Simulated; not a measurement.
A crystal relaxed with r2SCAN in a plane-wave code has space group F-43m (No. 216) and a = 5.585 Å.

```
atom  site       x       y       z
  Sr    4a  0.0000  0.0000  0.0000
  Xx    4d  0.2500  0.2500  0.7500
```

With r2SCAN the valence top lies at W and the conduction bottom at Γ, 2.89 eV higher; the smallest vertical gap, at Γ, is 3.73 eV. The HSE06 gap is indirect, 3.85 eV (W to Γ), below the direct gap of 4.74 eV at Γ. Meshes: r2SCAN 8×8×8, HSE06 6×6×6. r2SCAN's ε∞ is 3.1 in all directions.

**Question.** Which element is Xx?
A. O
B. S
C. Te
D. Se

**Answer.** A. Xx is O: SrO in the zincblende structure. Sr is surrounded by 4 O at 2.42 Å; O is surrounded by 4 Sr at 2.42 Å.

All values are calculated for a non-magnetic cell, which may be hypothetical.

Spin-orbit coupling is left out.

The meshes of the hybrids are coarse, so their gaps aren't converged to the digits shown.

Timing: 8 timed runs behind this (inputs of 2 atoms) needed 1.3 to 37 s of wall time each (median 6.2 s), on 2 threads of Arm Neoverse V1. The hosts were shared with other jobs. The program was a development build.
